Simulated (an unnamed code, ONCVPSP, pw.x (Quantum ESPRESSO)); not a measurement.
From atom to crystal: ONCV potential for tungsten (W)

```
Element                 : tungsten (W)
Generator               : ONCVPSP 4.0.1.1 (patched build)
Type                    : optimised norm-conserving Vanderbilt (ONCV)
Functional              : PBE
Relativity              : scalar-relativistic
Frozen core             : [Kr] 4d10 4f14
Valence charge          : 14
Reference configuration : 5s2 5p6 5d4 6s1.5 6p0.5
Partial waves           : 5s+6s: rc 1.60 bohr, ncon 4, nbas 7, qcut 8.6 1/bohr, 2 projectors; 5p+6p: rc 2.30 bohr, ncon 4, nbas 8, qcut 6.4 1/bohr, 2 projectors; 5d: rc 2.45 bohr, ncon 5, nbas 10, qcut 7.3 1/bohr, 1 projector
Local potential         : polynomial inside 1.20 bohr (lpopt 5, dvloc0 1 Ha)
Core correction         : Teter function, fcfact 4, rcfact 1.7
```

Atomic tests: cutoffs needed: 25 Ha and 29 Ha (the cutoffs (Ha) at which the residual kinetic energy of the hardest occupied pseudo-wave falls to 1 and 0.1 mHa per electron); ghost test: no bound ghost flagged; GHOST(+) flagged for s at 216.3 eV; largest excitation error: -25 meV (all-electron minus pseudo) for 5s2 5p6 5d4 6s0 6p0, out of 4 test configurations.

Crystal test: fcc W in pw.x 7.5, no spin, 14³ k-points, Fermi–Dirac smearing 0.01 Ry, cutoffs 70/280 Ry. The reference is all-electron LAPW (unnamed code) with the same functional, mesh and smearing; V0 and B0 come from Birch–Murnaghan fits to the pressures at five volumes. Errors are pseudo minus all-electron; Δ is the rms difference of the E(V) curves that follow from these fits, minima aligned, over ±6 % about the mean V0. Mesh and smearing are coarse, so the numbers serve the comparison and aren't converged zero-temperature values; the lattice is a test structure that the element need not adopt.

| V (Å³/atom) | P all-electron (GPa) | P pseudo (GPa) |
| --- | --- | --- |
| 15.654 | 15.90 | 12.71 |
| 16.066 | 7.42 | 4.55 |
| 16.478 | -0.06 | -2.64 |
| 16.890 | -6.66 | -8.98 |
| 17.302 | -12.47 | -14.60 |

All-electron: a0 = 4.039 Å (V0 = 16.47 Å³/atom), B0 = 280.9 GPa.

Pseudopotential: mean pressure error (GPa): -2.62; a0 (Å): 4.027; a0 error (%): -0.31; B0 error (%): -0.1; Δ (meV/atom): 9.5.

**Question.** At the middle volume, how do free energy and pressure move when the wave cutoff is lowered (ecutrho kept at four times it)?

**Answer.**

```
cutoff (Ry)  shift of F (meV/atom)  shift of P (GPa)
         32                +1834.6            -61.35
         42                 +305.8            -16.22
         56                  +12.0             -1.15
```

The run at the middle volume (104 k-points, 7 iterations) took about 8.1 s on one core of a shared host (AMD EPYC 9R45 96-Core Processor, 96 threads, 376 GiB, load 51).
